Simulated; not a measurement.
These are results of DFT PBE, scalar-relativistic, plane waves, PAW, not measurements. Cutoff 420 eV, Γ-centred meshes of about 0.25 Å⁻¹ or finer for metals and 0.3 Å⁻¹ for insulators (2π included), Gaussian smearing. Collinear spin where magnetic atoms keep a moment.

Relaxed structures of Fe₂S₃, with energies over the first row. Coordination counts S atoms around Fe (those within 1.25 times the shortest such distance or 1.15 times the sum of covalent radii; a plus sign parts nearer from farther groups).

```json
{"#": "1", "form": "P6_3/mmc", "sites": "Fe 4f; S 4f, 2b", "V (Å³/atom)": "16.7", "coordination": "Fe 6", "ΔE (meV/atom)": "0", "moments": "ferromagnetic moments up to 1.0 μB"}
{"#": "2", "form": "Cmmm", "sites": "Fe 4f; S 4i, 2c", "V (Å³/atom)": "13.5", "coordination": "Fe 6", "ΔE (meV/atom)": "163", "moments": "no moments"}
```

A further structure, relaxed alike (ferromagnetic moments up to 0.9 μB):

```
Fe S
1.0
     3.11322    0.00000    0.00000
    -1.55661    2.69613    0.00000
     0.00000    0.00000   20.38523
Fe S
4 6
Direct
  0.66667 0.33333 0.91754
  0.33333 0.66667 0.41754
  0.66667 0.33333 0.58246
  0.33333 0.66667 0.08246
  0.33333 0.66667 0.85650
  0.66667 0.33333 0.35650
  0.66667 0.33333 0.14350
  0.33333 0.66667 0.64350
  0.00000 0.00000 0.00000
  0.00000 0.00000 0.50000
```

Q: Place it among the others.

A: It falls between rows 1 and 2, 73 meV/atom above row 1, with space group P6_3/mmc (No. 194) and 17.1 Å³/atom. Counting S atoms around Fe, this cell has Fe 3+3 and row 1 has Fe 6. Fe is surrounded by 3 S at 2.19 Å and 3 S at 2.46 Å; S on a site of symmetry 3m is surrounded by 3 Fe at 2.19 Å; S on a site of symmetry -3m has 6 Fe at 2.46 Å.

No dispersion correction is applied, so the spacing and binding between layers, chains or molecules are poorly described (P6_3/mmc at 16.7 Å³/atom, P6_3/mmc at 17.1 Å³/atom), and this can change margins and order among such cells. No Hubbard U is applied to the 3d shell of Fe. Another magnetic order may lie lower. Trial moments fell under 0.15 μB along the way in Cmmm; another start might hold them. Cells relaxed within their symmetry can be saddle points.

Time and hardware: 4 of the runs behind this (PBE cell relaxation; inputs of 5 to 10 atoms) took 96 s to 8.5 min of wall time each, on one thread of Arm Neoverse V1. Launch command: `dft run input.yaml --threads 1 --pin off --max-ram 2560MiB --backend cpu --events-out ev --progress --plain --runs-dir out`. The hosts were shared, so the times are rough. The program was a development build.
